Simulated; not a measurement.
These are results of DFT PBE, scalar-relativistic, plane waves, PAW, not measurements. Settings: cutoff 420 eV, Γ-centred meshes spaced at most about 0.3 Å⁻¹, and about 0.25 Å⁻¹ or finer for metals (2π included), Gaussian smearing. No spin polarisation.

These are static total energies at zero pressure.

Two forms of TiAl4Ni3 were relaxed alike.

A. Space group P4/mmm (No. 123), tetragonal, a = 2.880 Å, c = 12.668 Å. Around Ti lie 8 Al at 2.83 Å and 4 Ti at 2.88 Å; around Al on its first site lie 4 Ni at 2.51 Å, 4 Ti at 2.83 Å and 5 Al at 2.88–2.91 Å; around Al on its second site lie 8 Ni at 2.50 Å and 6 Al at 2.88–2.91 Å; Ni on a site of symmetry 4mm is surrounded by 8 Al at 2.50–2.51 Å and 5 Ni at 2.88–2.90 Å; Ni on a site of symmetry 4/mmm is surrounded by 8 Al at 2.50 Å and 6 Ni at 2.88–2.90 Å.

B. Space group P4/mmm (No. 123), tetragonal, a = 4.029 Å, c = 6.505 Å. Ti has 8 Al at 2.68 Å, 4 Ni at 2.85 Å and 2 Ni at 3.25 Å; Al has 4 Ni at 2.50 Å, 2 Ni at 2.68 Å, 2 Ti at 2.68 Å and 5 Al at 2.85–2.97 Å; Ni on its first site has 8 Al at 2.50 Å, 4 Ni at 2.85 Å and 2 Ni at 3.25 Å; Ni on its second site has 8 Al at 2.50 Å, 4 Ni at 2.85 Å and 2 Ti at 3.25 Å; around Ni on its third site lie 8 Al at 2.68 Å, 4 Ti at 2.85 Å and 2 Ni at 3.25 Å.

Question: Which would you expect to be lower, and how large is the difference?

Answer: A is lower, by 70 meV/atom. A has space group P4/mmm (No. 123), 13.1 Å³/atom and no gap on its mesh; B has space group P4/mmm (No. 123), 13.2 Å³/atom and no gap. Counting all near atoms (those within 1.25 times the shortest distance at each site; a plus sign parts nearer from farther groups; a slash parts the counts of unlike sites), A has Ti 12+2, Al 4+9/8+6, Ni 8+5/8+6 and B has Ti 12+2, Al 13, Ni 8+4/12+2. Both come from invented guesses. Shaken at random and relaxed again, A came back. Checks on A: no imaginary mode at Γ (other wave vectors untested).

Cells without such a test can be saddle points.

Both cells are ordered variants of the B2 NiAl lattice, with Al filling one sublattice and Ti and Ni sharing the other, so the preference for A reflects how Ti and Ni are arranged rather than a change of lattice type. In A, Ti has planes to itself: the neighbouring Al layers can move out to 2.83 Å, while every Ni keeps Al at 2.50–2.51 Å. In B, Ti shares a plane with a third of the Ni, and both are held at 2.68 Å from Al, which is tight for Ti and stretched for Ni. Relief of this size mismatch is probably the main source of A's advantage, apparently outweighing the loss of close Ti–Ni contacts, which would normally be favourable. Ti–Ti d bonding within the planes may also contribute. Since Ti in NiAl is known to favour the Al sublattice, the ordering found here doesn't show that A would beat an arrangement with Ti on Al sites and the displaced Al on Ni sites.
